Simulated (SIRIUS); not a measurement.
CuO:

```
Cu O
1.0
     2.83633    0.00000    0.00000
    -1.41816    2.45633    0.00000
     0.00000    0.00000    2.76811
Cu O
1 1
Cartesian
  0.0000 0.0000 0.0000
  1.4182 0.8188 1.3841
```

Measurements of this composition are mostly on another form, of space group No. 15.

Base run:

| Property | Result |
| --- | --- |
| Program | SIRIUS 7.10.0 |
| Functional | BLYP |
| Potentials or basis | PseudoDojo 0.4.1 PBE standard (scalar relativistic) |
| Cutoff | 1254 eV |
| Density cutoff | 5016 eV |
| k mesh | 9 × 9 × 8 |
| Occupations | fermi-dirac, width 0.05 eV |
| Spin | no spin polarisation |

Its results: band gap on the k mesh none (metal or under the smearing width); pressure 6.6 GPa.

Problem. After a change of settings the same cell gave: band gap on the k mesh none (metal or under the smearing width); pressure -1.6 GPa. Which change was it?
A. functional from BLYP to AM05; libxc names from ["XC_GGA_X_B88", "XC_GGA_C_LYP"] to ["XC_GGA_X_AM05", "XC_GGA_C_AM05"]
B. functional from BLYP to RPBE; libxc names from ["XC_GGA_X_B88", "XC_GGA_C_LYP"] to ["XC_GGA_X_RPBE", "XC_GGA_C_PBE"]
C. functional from BLYP to PW91; libxc names from ["XC_GGA_X_B88", "XC_GGA_C_LYP"] to ["XC_GGA_X_PW91", "XC_GGA_C_PW91"]
D. functional from BLYP to LDA; libxc names from ["XC_GGA_X_B88", "XC_GGA_C_LYP"] to ["XC_LDA_X", "XC_LDA_C_PW"]

Solution. C.

Caveats: the potentials were made for another functional, which shifts forces and pressure; an odd number of electrons without spin polarisation forces a metal; a magnetic or distorted state may lie lower; the run has no spin polarisation; semilocal functionals often make such compounds metallic where correlation or magnetic order opens a gap, which also shifts bond lengths.

Timing: 11 timed runs behind this (inputs of 2 atoms) needed 51 to 52 s of wall time each (median 51 s), on one thread of Arm Neoverse V1. Among them: PW91 single point, 51 s; AM05 single point, 51 s; BLYP single point, 51 s; PBE single point, 51 s; RPBE single point, 52 s; LDA single point, 52 s. The times give a sense of scale, and aren't a controlled comparison. The hosts were shared with other jobs, which can slow a run.
